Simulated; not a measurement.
# Os₃C: rattling a relaxed structure

These are results of an electronic-structure code, DFT PBE, scalar-relativistic, plane waves, PAW, not measurements. Settings: cutoff 420 eV, Γ-centred mesh 14×14×14 on the computed 4-atom cell, Gaussian smearing of 0.10 eV; no spin polarisation.

The cell below (4 atoms, Fm-3m (No. 225)) is relaxed within its symmetry. It is a trial structure, and others of Os₃C can lie lower.

```
Os C
1.0
     0.00000    2.96947    2.96947
     2.96947    0.00000    2.96947
     2.96947    2.96947    0.00000
Os C
3 1
Cartesian
  2.9695 2.9695 2.9695
  1.4847 1.4847 1.4847
  4.4542 4.4542 4.4542
  0.0000 0.0000 0.0000
```

For the test a repeat of it with 8 atoms was strained at random by about 1.5 %, the atoms were moved at random (σ = 0.05 Å), and all was relaxed without symmetry on a coarse k mesh with 0.1 eV smearing.

For metals, differences of a few meV/atom aren't resolved. Spin–orbit coupling is left out.

**Question.** Does it come back?

**Answer.** It doesn't return. The energy falls by 700 meV/atom on that mesh, the volume changes by +9.6 %, and the end has space group Cm (No. 8) at a loose tolerance.

Cost: 3 runs of about 15 core-minutes in all, on Intel Xeon 6975P-C (Granite Rapids) (shared hosts).